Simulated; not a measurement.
# Run, CaGaH

input.yaml

```yaml
crystal:
  lattice:
    - [3.65962901, 0.04191373, -0.03490539]
    - [0.04191373, 3.63002128, 0.05630811]
    - [-0.06218744, 0.1003203, 6.4552928]
  atoms:
    - { symbol: Ca, position: [0.053246, 0.48188, 0.179173] }
    - { symbol: Ca, position: [0.541815, 0.927096, 0.886236] }
    - { symbol: H, position: [0.005898, 0.969643, 0.00301] }
    - { symbol: H, position: [0.507495, 0.501615, 0.958344] }
    - { symbol: Ga, position: [0.962331, 0.461512, 0.693184] }
    - { symbol: Ga, position: [0.470452, 0.98085, 0.291397] }
kpoints:
  mp_grid: { grid: [5, 5, 3], shift: [0.0, 0.0, 0.5] }
magnetization:
  spin_polarized: false
scf:
  occupations: { method: fermi_dirac }
  lower_state_search: "off"
  max_iter: 200
hamiltonian:
  pseudopotentials: { kind: paw }
  xc: lda
basis:
  ecutwfc: 420
  fft_grid_basis: typed
output:
  forces: true
  stress: true
  eigenvalues: true
  populations: true
  elf: true
  write_potential: true
  volumetric_format: npy
  dos:
    e_range: [-12, 8]
    de: 0.05
    projected: { site_lists: { Ca: [Ca], Ga: [Ga], H: [H] } }
checkpoint:
  read: saved_state
```

The saved state is an earlier solution for the same cell, perhaps on another mesh. 

Parts of the output:

```
Free energy (F): -10988.5143 eV
Harris-Foulkes:  -10988.5143 eV  (|F-HF|=3.24e-8)
Internal energy: -10988.4159 eV  (E = F + TS)
E sigma→0 (E₀):  -10988.4651 eV
Entropy (-TS):   -0.0984 eV (-16.402 meV/atom)
Fermi energy:    9.4652 eV
--- Per-component energies (eV) ---
  E_band       = -308.7067
  E_kinetic    = 836.6095
  E_local      = -5241.8444  (includes V_loc(G=0)·N_el)
  E_nonlocal   = 982.9659
  E_hartree    = 2272.9044
  E_xc         = -436.1031
  E_vxc        = -493.1292  (∫ρ·V_xc dr)
  E_paw        = -5446.9875  (= ΣΔE_a)
  E_vpaw       = -939.1186  (= ΣTr[D̂ρ^β])
  E_aug_tail   = -0.0028  (compensation charges beyond the density's cutoff)
  E_ewald      = -3959.9813
  E_core_change = 4.0233  (= ΣΔE_core)
  E_smearing   = -0.0984  (= −TS)
--- Forces (eV/Å), atoms counted from 1 ---
  atom   1  Ca    -2.3557    -0.2998    -0.6288
  atom   2  Ca    -1.6868     4.8811    -3.5516
  atom   3  H      1.2574     0.3838     0.6138
  atom   4  H     -0.2396    -4.2641     1.6018
  atom   5  Ga     0.8412    -0.3674    -1.8275
  atom   6  Ga     2.1835    -0.3336     3.7923
--- Stress (GPa, compression-positive) ---
       20.1932      -1.0790       0.8718
       -1.0790      31.6733      -4.9996
        0.8718      -4.9996      10.6189
  P = ⅓ Tr σ = 20.8285 GPa (208.285 kbar)
--- Löwdin populations: 6 sites ---
  site symbol       q [e]
     0     Ca      8.2680
     1     Ca      8.2474
     2      H      1.4895
     3      H      1.4826
     4     Ga     13.7180
     5     Ga     13.9557
  spilling = 0.0175 (of n_electrons = 48.0000)
```

Absolute energies hang on the potentials; compare differences alone.

Origin: a known structure type with other elements, at an estimated volume, so it need not be a known compound. Caveats: the k mesh is coarse if the cell is a metal; atoms or cell far from equilibrium.

Run time: the run behind this (6 atoms in its input) needed 4.2 s (wall time) on one thread (processor not recorded). The program was a development build.
